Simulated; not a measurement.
Theory: DFT PBE, scalar-relativistic, plane waves, PAW. All cells share a 420 eV cutoff and Γ-centred k meshes spaced at most about 0.3 Å⁻¹ (about 0.25 or finer for metals, 2π included). No spin polarisation in the final relaxations.

These are static total energies at zero pressure. All come from trial cells, and lower structures may exist.

Question: Which of these relaxed structures of P is the lowest in energy?
A.

```xyz
8
Lattice="-3.2581 3.2581 3.2581 3.2581 -3.2581 3.2581 3.2581 3.2581 -3.2581" Properties=species:S:1:pos:R:3 pbc="T T T"
P     0.8145    0.8145    0.8145
P    -0.8145    2.4436    0.8145
P     2.4436    0.8145   -0.8145
P     0.8145   -0.8145    2.4436
P     2.4436    2.4436    2.4436
P     0.8145    4.0726   -0.8145
P     4.0726   -0.8145    0.8145
P    -0.8145    0.8145    4.0726
```

B.

```xyz
2
Lattice="1.7407 1.0050 3.0677 -1.7407 1.0050 3.0677 0.0000 -2.0100 3.0677" Properties=species:S:1:pos:R:3 pbc="T T T"
P     0.0000    0.0000    7.0919
P     0.0000    0.0000    2.1113
```

C.

```xyz
3
Lattice="-2.3364 2.3364 2.3364 2.3364 -2.3364 2.3364 2.3364 2.3364 -2.3364" Properties=species:S:1:pos:R:3 pbc="T T T"
P     0.0000    2.3364    0.0000
P     0.0000    0.0000    2.3364
P     2.3364    0.0000    0.0000
```

D.

```xyz
1
Lattice="2.4447 0.0000 0.0000 0.0000 2.4447 0.0000 0.0000 0.0000 2.4447" Properties=species:S:1:pos:R:3 pbc="T T T"
P     0.0000    0.0000    0.0000
```

Answer: B. It has space group R-3m (No. 166); the next, D, with the simple cubic type, space group Pm-3m (No. 221), lies 48 meV/atom higher. Counting all near atoms (those within 1.25 times the shortest such distance or 1.15 times the sum of covalent radii; a plus sign parts nearer from farther groups), the lowest has P 3+3 and the next has P 6.

No dispersion correction is applied, so the spacing and binding between layers, chains or molecules are poorly described (R-3m), and this can change margins and order among such cells. Cells relaxed within their symmetry can be saddle points. The part of the Crystallography Open Database at hand lists P in space groups No. 2, 13, 64, 123; no cell shown has one of them. Some types were kept out of the candidates beforehand, so the set may lack a known form.

Run times: 4 of the runs behind this (PBE cell relaxation) took 18 s to 1.9 min of wall time each, on one thread of various Arm Neoverse and Intel Xeon processors. Launch command: `dft run input.yaml --threads 1 --pin off --max-ram 2048MiB --backend cpu --events-out ev --progress --plain --runs-dir out`. The hosts were shared, so the times are rough. The program was a development build.
